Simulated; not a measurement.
# MnN (zincblende): which electronic and magnetic state is lowest

The task here is to estimate one member of a computed series from the others.

Computed with an electronic-structure code (DFT PBE, scalar-relativistic, plane waves, PAW, unless a step's input says otherwise).

5 further runs of the same task are left out: 4 that didn't finish, 1 set aside as unsound or not needed. Runs told in other sessions of the task aren't counted.

## Starting point

It takes space group F-43m (No. 216, cubic). The conventional cell has a = 4.250 Å, b = 4.250 Å, c = 4.250 Å, α = 90.00°, β = 90.00°, γ = 90.00°. Around Mn (site symmetry -43m) lie 4 N at 1.84 Å. Around N (site symmetry -43m) lie 4 Mn at 1.84 Å.

Structure file:

```cif
data_structure
_symmetry_space_group_name_H-M 'P 1'
_symmetry_Int_Tables_number 1
_cell_length_a 3.0050
_cell_length_b 3.0050
_cell_length_c 3.0050
_cell_angle_alpha 60.000
_cell_angle_beta 60.000
_cell_angle_gamma 60.000
_cell_volume 19.19
loop_
_atom_site_label
_atom_site_type_symbol
_atom_site_fract_x
_atom_site_fract_y
_atom_site_fract_z
_atom_site_occupancy
Mn1 Mn 0.00000 0.00000 0.00000 1
N1 N 0.25000 0.25000 0.25000 1
```

This cell comes from an earlier session at PBE: 9.594 Å³/atom at 0.00 GPa, on a 12×12×12 mesh, mesh gap 0.06 eV, no moment left.

The first run:

input.yaml reads:

```yaml
crystal:
  lattice:
    - [0.0, 2.1248887044, 2.1248887044]
    - [2.1248887044, 0.0, 2.1248887044]
    - [2.1248887044, 2.1248887044, 0.0]
  atoms:
    - { symbol: Mn, position: [0.0, 0.0, 0.0] }
    - { symbol: "N", position: [0.25, 0.25, 0.25] }
basis:
  ecutwfc: 420
  ecutrho_ratio: 4
kpoints:
  mp_grid: { grid: [12, 12, 12] }
hamiltonian:
  xc: pbe
scf:
  occupations: { method: gaussian, width: 0.05 }
output:
  forces: true
  stress: true
  eigenvalues: true
```

The run is started by

```
> dft run input.yaml --threads 2 --pin off --max-ram 2662MiB --backend cpu --events-out ev --progress --plain --runs-dir out
```

Steps of the session up to this table: No spin polarisation; Antiferromagnetic, doubled cell, propagation vector (0, 0, 1/2); Antiferromagnetic, doubled cell, propagation vector (0, 1/2, 1/2); Small parallel starting moments.

One table of the session follows, with a row left open; its other results are not shown here.

It belongs to the step «The magnetic starts side by side». 

```
                                                            start  pressure (GPa)
                                                    ferromagnetic            0.00
                                             no spin polarisation            0.00
  antiferromagnetic, doubled cell, propagation vector (0, 0, 1/2)               ?
antiferromagnetic, doubled cell, propagation vector (0, 1/2, 1/2)            6.48
                                  small parallel starting moments            0.00
```

Estimate the missing values for antiferromagnetic, doubled cell, propagation vector (0, 0, 1/2).

The run gave: pressure (GPa): 5.57. In the column «pressure (GPa)» it lies between small parallel starting moments (0.00) and antiferromagnetic, doubled cell, propagation vector (0, 1/2, 1/2) (6.48).

Propagation vectors are in units of the typed cell's reciprocal vectors.

Limits of these values: Only a few orders and starts were tried, so a lower state isn't excluded. Warnings in the runs' records: seeded moment not kept, anti translation declined.

Wall times, where recorded: PBE single point (5 runs, 2 to 4 atoms), 0.97 to 24 s each; PBE fixed-volume relaxation (3 runs, 4 atoms), 29 to 43 s each. They ran on 2 threads of Arm Neoverse V2. This isn't a like-for-like benchmark. The hosts were shared, and the program was a development build.
